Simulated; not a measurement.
Structures of Sn2As: which is lowest?

Plane-wave DFT with scalar-relativistic PAW potentials, cutoff 420 eV, Γ-centred meshes chosen by cell and gap, Gaussian smearing with energies taken to zero width. Every cell was relaxed (cell and atoms) in a run of its own, within the symmetry of its start. Functional: PBE.

Relaxed structures (starts from databases or built by putting these elements on another compound's sites):
A. P-62m, 9 atoms in the computed cell, a = 8.192 Å, c = 4.005 Å; sites (symmetry × multiplicity) Sn m2m × 3 + m2m × 3, As -6.. × 2 + -62m × 1; start: built
B. P-31m, 9 atoms in the computed cell, a = 7.053 Å, c = 6.172 Å; sites (symmetry × multiplicity) Sn ..m × 6, As -3.m × 1 + 3.2 × 2; start: built
C. I4/mmm, 3 atoms in the computed cell, a = 3.662 Å, c = 11.351 Å; sites (symmetry × multiplicity) Sn 4mm × 4, As 4/mmm × 2; start: built

Q: Rank them by energy. Could pressure change the order?

A:
```csv
structure,group,E − E(lowest) (meV/atom),V (Å³/atom),gap on mesh (eV)
C,I4/mmm,0.0,25.37,0.00
B,P-31m,29.0,29.54,0.00
A,P-62m,34,25.86,0.00
```

C is lowest, 29 meV/atom under B. The lowest is also the densest of these, so pressure wouldn't bring one of the others in at first order. Other structures may lie lower than all of these, and vibrations aren't counted.

Time and hardware: 3 timed runs behind this (PBE cell relaxation; inputs of 3 to 9 atoms) needed 11 to 16 min of wall time each, on one thread of Arm Neoverse V1 (where recorded). Launch command: `dft run input.yaml --threads 1 --pin off --max-ram 2560MiB --backend cpu --events-out ev --progress --plain --runs-dir out`. Some hosts were shared with other jobs. The program was a development build.
